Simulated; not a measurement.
## What DFT gives for YCo$_{3}$B$_{2}$

```yaml
crystal:
  lattice:
    - [2.49464, 4.32083, 0.00000]
    - [-2.49464, 4.32083, 0.00000]
    - [0.00000, 0.00000, 3.01795]
  atoms:
    - { symbol: Y, position: [0.00000, 0.00000, 0.00000] }
    - { symbol: B, position: [0.33330, 0.33340, 0.00000] }
    - { symbol: B, position: [0.66660, 0.66670, 0.00000] }
    - { symbol: Co, position: [0.50000, 0.50000, 0.50000] }
    - { symbol: Co, position: [0.50000, 0.00000, 0.50000] }
    - { symbol: Co, position: [0.00000, 0.50000, 0.50000] }
```

Method: PBE, no spin polarisation; PAW, plane waves to 420 eV, 8×8×11 Γ-centred mesh, fermi-dirac occupations (width 0.1 eV), atoms fixed.

- At the Fermi level: It is a metal, with about 3.6 states/eV a cell as the mean within 0.25 eV of the Fermi level, mostly Co d (72 %).
- Forces: The forces vanish by the symmetry of the sites.
- Contacts: B–Co at 2.09 Å: least valence density 0.54 e/Å³ and ELF 0.48 there. Y–B at 2.88 Å: least valence density 0.17 e/Å³ and ELF 0.12 there. Y–Co at 2.92 Å: least valence density 0.20 e/Å³ and ELF 0.14 there. Both are smooth PAW fields, read partly inside the augmentation spheres.
- Formation energy: -0.49 eV an atom against the elements' usual phases (free molecules for gases, crystals otherwise, with no correction for O₂ or N₂), so it is bound against them; other compounds may still compete. Relaxing would lower it.
- Stress: The pressure is 1.0 GPa (compression positive), so with the atoms held at these fractions the cell would first expand.

Origin: a known structure type with other elements, at an estimated volume, so it need not be a known compound. Caveats: no spin polarisation, so a magnetic state may lie lower.

The run behind this (6 atoms in its input) took 43 s (wall time) on one thread (processor not recorded). The program was a development build.
